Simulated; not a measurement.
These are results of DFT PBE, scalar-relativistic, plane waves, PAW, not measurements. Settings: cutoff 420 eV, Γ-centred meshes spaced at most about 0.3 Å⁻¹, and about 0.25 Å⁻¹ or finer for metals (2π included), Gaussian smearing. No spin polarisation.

All energies are static (0 K, no zero-point motion).

Compare these two cells of RbGa₃Te₂, each relaxed at this level.

A.

```
CELL_PARAMETERS angstrom
5.09204 0.00000 0.00000
0.00000 5.09204 0.00000
0.00000 0.00000 8.57867
ATOMIC_POSITIONS crystal
Rb 0.00000 0.00000 0.50000
Ga 0.00000 0.50000 0.00000
Ga 0.50000 0.00000 0.00000
Ga 0.50000 0.50000 0.00000
Te 0.50000 0.50000 0.68144
Te 0.50000 0.50000 0.31856
```

B.

```
CELL_PARAMETERS angstrom
6.67496 0.00000 0.00000
-3.33748 5.78068 0.00000
0.00000 0.00000 4.87626
ATOMIC_POSITIONS crystal
Rb 0.00000 0.00000 0.00000
Ga 0.50000 0.00000 0.50000
Ga 0.00000 0.50000 0.50000
Ga 0.50000 0.50000 0.50000
Te 0.66667 0.33333 0.00000
Te 0.33333 0.66667 0.00000
```

Question: Which is lower in energy, and by how much?

Answer: B is lower, by 58 meV/atom. A has space group P4/mmm (No. 123), 37.1 Å³/atom and no gap on its mesh; B has space group P6/mmm (No. 191), 31.4 Å³/atom and no gap. Counting Te atoms around Ga and Rb (those within 1.25 times the shortest such distance or 1.15 times the sum of covalent radii; the shortest distance is added where it is long for a bond; a slash parts the counts of unlike sites), A has Rb 8, Ga 2/4 from 3.7 Å and B has Rb 6, Ga 4 from 3.1 Å. The denser one is the lower, and pressure would at first widen the difference. In A, Rb is surrounded by 8 Te at 3.92 Å; around Ga on a site of symmetry mmm lie 2 Ga at 2.55 Å; Te is surrounded by 1 Ga at 2.73 Å, 1 Te at 3.11 Å, 4 Ga at 3.74 Å and 4 Rb at 3.92 Å; 1 more site not described. In B, Rb has 6 Te at 3.85 Å and 12 Ga at 4.13 Å; Ga is surrounded by 4 Te at 3.11 Å, 4 Ga at 3.34 Å and 4 Rb at 4.13 Å; around Te lie 6 Ga at 3.11 Å, 3 Rb at 3.85 Å and 3 Te at 3.85 Å. Both come from invented guesses. The lowest form computed isn't among them: it has space group Cmmm (No. 65), 30.6 Å³/atom and lies 145 meV/atom below the best shown.

These runs have no spin–orbit coupling, which can matter for Te. Cells relaxed within their symmetry can be saddle points. Some structure types and database cells were kept out of the candidates from the start, so a known form may be missing.
